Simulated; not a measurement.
Theory: DFT PBE, scalar-relativistic, plane waves, PAW. All cells share a 420 eV cutoff and Γ-centred k meshes spaced about 0.3 Å⁻¹ or finer (0.25 for metals, 2π included). No spin polarisation in the final relaxations.

These are static total energies at zero pressure. All come from trial cells, and lower structures may exist.

Task: These unrelaxed guesses for Cu4Sn3 are each relaxed within their symmetry. Order them by the energy at which they end, lowest first.
A.

Space group Cmcm (No. 63). a = 12.990 Å, b = 7.500 Å, c = 5.290 Å, α = 90.00°, β = 90.00°, γ = 90.00°
```
atom  site  symmetry       x       y       z
  Cu    4a     2/m.. 0.0000  0.0000  0.0000
  Cu    8e       2.. 0.3333  0.0000  0.5000
  Cu    4c       m2m  0.5000  0.8333  0.7500
  Sn    8g       ..m  0.1667  0.1667  0.7500
  Sn    4c       m2m  0.5000  0.1667  0.7500
```

B.

Space group I-43d (No. 220). a = 8.020 Å, b = 8.020 Å, c = 8.020 Å, α = 90.00°, β = 90.00°, γ = 90.00°
```tsv
atom	site	symmetry	x	y	z
Cu	16c	.3.	0.9167	0.4167	0.0833
Sn	12a	-4..	0.2500	0.3750	0.0000
```

Result: A (ends in Cmcm, 0 meV/atom), B (ends in I-43d, 109 meV/atom).

With atoms moved at random, Cmcm came back. Without a clear test, and held by symmetry: I-43d. Some types were kept out of the candidates beforehand, so the set may lack a known form.

Cost: 4 of the runs behind this (PBE cell relaxation; inputs of 14 atoms) took 49 s to 6.7 min of wall time each, on one thread of Intel Xeon 6975P-C (Granite Rapids). Launch command: `dft run input.yaml --threads 1 --pin off --max-ram 2560MiB --backend cpu --events-out ev --progress --plain --runs-dir out`. The hosts were shared with other jobs. The program was a development build.
